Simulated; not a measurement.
input.yaml

```yaml
crystal:
  lattice:
    - [2.4682720264, 0.0, 0.0]
    - [-1.2341360132, 2.1375862783, 0.0]
    - [0.0, 0.0, 8.6964412664]
  atoms:
    - { symbol: Cr, position: [1.0, 0.0, 0.0], spin: 1.5 }
    - { symbol: Cr, position: [0.0, 0.0, 0.5], spin: 1.5 }
    - { symbol: Cr, position: [0.3333333333, 0.6666666667, 0.25], spin: -1.5 }
    - { symbol: Cr, position: [0.6666666667, 0.3333333333, 0.75], spin: -1.5 }
hamiltonian:
  xc: pbesol
  pseudopotentials:
    kind: paw
    paw:
      Cr: "pseudopotentials/Cr.paw"
basis:
  ecutwfc: 420
  fft_grid_basis: typed
kpoints:
  mp_grid: { grid: [16, 16, 4], shift: [0, 0, 0] }
magnetization:
  spin_polarized: true
scf:
  occupations: { method: fermi_dirac, width: 0.05 }
  lower_state_search: "off"
output:
  stress: true
  write_density: true
  write_potential: true
  elf: true
  volumetric_format: npy
```

Terminal output

```
Warning: the record states the generating functional pbe (its physics header spells it `PBE`), which answers neither for hamiltonian.xc's functional nor for the pbesol family's — results may be inconsistent (PPs are generated against a specific XC)
Engine: dft, aarch64-unknown-linux-gnu
Pseudopotentials: kind: paw
Pseudopotential: Cr, paw, valence charge 14, recommended cutoff 420 eV (normal) 
Functional definition: PBEsol
  exchange = pbesol_x
  correlation = pbesol_c
Crystal: 4 atoms, lattice volume = 45.884 Å³
Basis set: ecut = 420 eV, 851 PW (Γ)
Bands: 38, of which v1, the nominal top of the filled ones, is band 28 counted from 1 (27 counted from 0)
Symmetry: 24 space group operations
Space group: P63/mmc (ITA 194), of the structure as read, at distance tolerance 3.6e-5 Å
Magnetic group: BNS 194.263 (UNI 1493), of the structure as read, at distance tolerance 3.6e-5 Å
k-points: 90 of 1024
Non-local potential: Cr, projectors of the file, l = 0: 3, l = 1: 2, l = 2: 3, l = 3: 1
PAW form: soft (Blöchl's): semilocal exchange-correlation on the pseudo side does not see the compensation charge
PAW frozen core: Cr, regenerated for the run's functional, and the local potential with it (the file was generated under x = pbe(κ = 0.804, μ = 0.2195149727645171), c = pbe(β = 0.06672455060314922))
PAW one-centre angular grid: Cr, 590 points (default); XC on 64 Gauss nodes
Initial density: superposition of atomic densities (chi_scale 0.1, normalization cell)
Starting moments: Σ|m| = 6 μB on 4 of 4 sites
Starting magnetic order: compensated ferrimagnet; no operation exchanges its spin sublattices
Initial wavefunctions: pseudopotential atomic-orbital guess
Functional: x = pbesol(κ = 0.804, μ = 0.12345679012345678), c = pbesol(β = 0.046)
SCF iter   1: F=—  HF=-13400.920907 eV  |F-HF|=—  |Δ(HF+E_count)|=         —  Δρ=1.56e-1 (↑1.55e-1 ↓1.56e-1)  dr2=2.28e1  dr2_m=3.72e0  M=-0.026 μB ∫|m|=2.568 μB  β_m=0.30  ethr=3.10e-3  ⟨swp⟩=3.3  Hψ=20555  notcnv=0  defer=6
SCF iter   2: F=—  HF=-13396.462559 eV  |F-HF|=—  |Δ(HF+E_count)|=    4.46e0  Δρ=9.12e-2 (↑8.93e-2 ↓9.12e-2)  dr2=6.38e0  dr2_m=1.73e0  M=0.030 μB ∫|m|=2.586 μB  β_m=0.30  ethr=3.10e-3  ⟨swp⟩=2.2  Hψ=14098  notcnv=0  defer=364
SCF iter   3: F=—  HF=-13394.926241 eV  |F-HF|=—  |Δ(HF+E_count)|=    1.54e0  Δρ=4.81e-2 (↑4.81e-2 ↓3.88e-2)  dr2=2.41e-1  dr2_m=6.78e-1  M=0.079 μB ∫|m|=2.712 μB  β_m=0.30  ethr=3.10e-3  ⟨swp⟩=2.9  Hψ=14127  notcnv=0  defer=323
SCF iter   4: F=—  HF=-13395.048446 eV  |F-HF|=—  |Δ(HF+E_count)|=   1.22e-1  Δρ=6.82e-2 (↑1.19e-2 ↓6.82e-2)  dr2=3.73e0  dr2_m=5.07e-1  M=0.141 μB ∫|m|=2.468 μB  β_m=0.30  ethr=4.30e-4  ⟨swp⟩=2.5  Hψ=12425  notcnv=0  defer=257
SCF iter   5: F=—  HF=-13394.944451 eV  |F-HF|=—  |Δ(HF+E_count)|=   1.04e-1  Δρ=3.29e-2 (↑3.29e-2 ↓3.15e-2)  dr2=3.61e-2  dr2_m=4.27e-1  M=0.106 μB ∫|m|=2.146 μB  β_m=0.30  ethr=4.30e-4  ⟨swp⟩=3.2  Hψ=12862  notcnv=0  defer=257
SCF iter   6: F=—  HF=-13394.983486 eV  |F-HF|=—  |Δ(HF+E_count)|=   3.90e-2  Δρ=2.70e-2 (↑2.70e-2 ↓2.66e-2)  dr2=1.63e-3  dr2_m=3.02e-1  M=0.107 μB ∫|m|=1.957 μB  β_m=0.30  ethr=6.45e-5  ⟨swp⟩=2.7  Hψ=13639  notcnv=0  defer=258
...
SCF 1 converged in 24 iterations: F = -13395.161747 eV  dr2 = 2.49e-11
SCF converged after 24 iterations
Magnetization: -0.0000 μB (28.0000 up, 28.0000 down)
Absolute magnetization: 0.0000 μB (∫|ρ↑−ρ↓|, with the PAW one-centre terms)
Spin contamination: 0.0000 ħ² per cell (⟨S²⟩ above its minimum at these occupations)
Per-site moments (μB) at R_I (Å): [(-2.033091611356106e-6, 1.018162210886929), (-2.0330916113637878e-6, 1.018162210886929), (7.206811748596946e-7, 1.018162210886929), (7.206811748201038e-7, 1.018162210886929)]
Free energy (F): -13395.161747 eV
Harris-Foulkes:  -13395.161747 eV  (|F-HF|=2.36e-11)
Internal energy: -13395.111350 eV  (E = F + TS)
E sigma→0 (E₀):  -13395.136548 eV
Entropy (-TS):   -0.050397 eV (-12.599 meV/atom)
Fermi energy:    19.257608 eV
--- Per-component energies (eV) ---
  E_band       = -564.920162
  E_kinetic    = 1377.552675
  E_local      = -4699.869166  (includes V_loc(G=0)·N_el)
  E_nonlocal   = 323.167158
  E_hartree    = 2053.176850
  E_xc         = -557.171682
  E_vxc        = -713.975991  (∫ρ·V_xc dr)
  E_paw        = -4669.957844  (= ΣΔE_a)
  E_vpaw       = -958.150240  (= ΣTr[D̂ρ^β])
  E_aug_tail   = 0.001477  (compensation charges beyond the density's cutoff)
  E_ewald      = -7222.650815
  E_core_change = 0.639998  (= ΣΔE_core)
  E_smearing   = -0.050397  (= −TS)
  E_closure    = 0.000000  (closes the sum)
  Σ components = -13395.161747   (vs F -13395.161747, Δ=0.00e0)
--- Stress (GPa, compression-positive) ---
        0.215504       0.000000       0.000000
       -0.000000       0.215504       0.000000
        0.000000       0.000000      -0.437126
  P = ⅓ Tr σ = -0.0020 GPa (-0.020 kbar)
--- Band table (eV; the first three rows and the last of 180) ---
  k-point 0 ↑: bands = ["-52.0432", "-51.9757", "-51.9595", "-51.8910", "-23.8545", "-23.4639", "-23.4564", "-23.0526", "-22.9322", "-22.9322", "-22.9009", "-22.9009", "-22.8819", "-22.8819", "-22.8504", "-22.8504", "11.5258", "13.5507", "13.5620", "15.0658", "17.6518", "17.6714", "18.1223", "18.7839", "18.7839", "18.8793", "18.8793", "19.0570", "19.0570", "19.1719", "19.1719", "19.1946", "20.4524", "20.4524", "20.9126", "20.9126", "21.1527", "21.1527"]
  k-point 1 ↑: bands = ["-52.0375", "-51.9976", "-51.9374", "-51.8968", "-23.8250", "-23.6126", "-23.3058", "-23.0841", "-22.9293", "-22.9293", "-22.9094", "-22.9094", "-22.8735", "-22.8735", "-22.8533", "-22.8533", "11.6731", "12.7610", "14.3088", "15.0165", "17.7581", "17.7860", "18.0692", "18.8082", "18.8082", "18.8840", "18.8884", "18.8884", "19.0427", "19.0427", "19.1372", "19.1372", "20.5069", "20.5069", "20.8037", "20.8037", "21.2779", "21.2779"]
  k-point 2 ↑: bands = ["-52.0214", "-52.0214", "-51.9132", "-51.9132", "-23.7403", "-23.7403", "-23.1734", "-23.1734", "-22.9211", "-22.9211", "-22.9211", "-22.9211", "-22.8617", "-22.8617", "-22.8617", "-22.8617", "12.1006", "12.1006", "14.8063", "14.8063", "17.9295", "17.9295", "18.2503", "18.2503", "18.8635", "18.8635", "18.8635", "18.8635", "19.0671", "19.0671", "19.0671", "19.0671", "20.6414", "20.6414", "20.6414", "20.6414", "21.4699", "21.4699"]
  k-point 89 ↓: bands = ["-51.7751", "-51.7751", "-51.7567", "-51.7567", "-23.6585", "-23.6585", "-23.6146", "-23.6146", "-23.5071", "-23.5071", "-23.4568", "-23.4568", "-23.2383", "-23.2383", "-23.2009", "-23.2009", "16.3347", "16.3347", "16.8520", "16.8520", "17.0106", "17.0106", "17.1210", "17.1210", "18.1344", "18.1344", "18.1498", "18.1498", "19.5338", "19.5338", "20.2295", "20.2295", "21.3689", "21.3689", "21.6734", "21.6734", "26.5518", "26.5518"]
```

Cost: the PBEsol equation of state behind this (4 atoms in its input) took 28 s of wall time on 2 threads of Arm Neoverse V1. The host was shared, so the time is rough. The program was a development build.
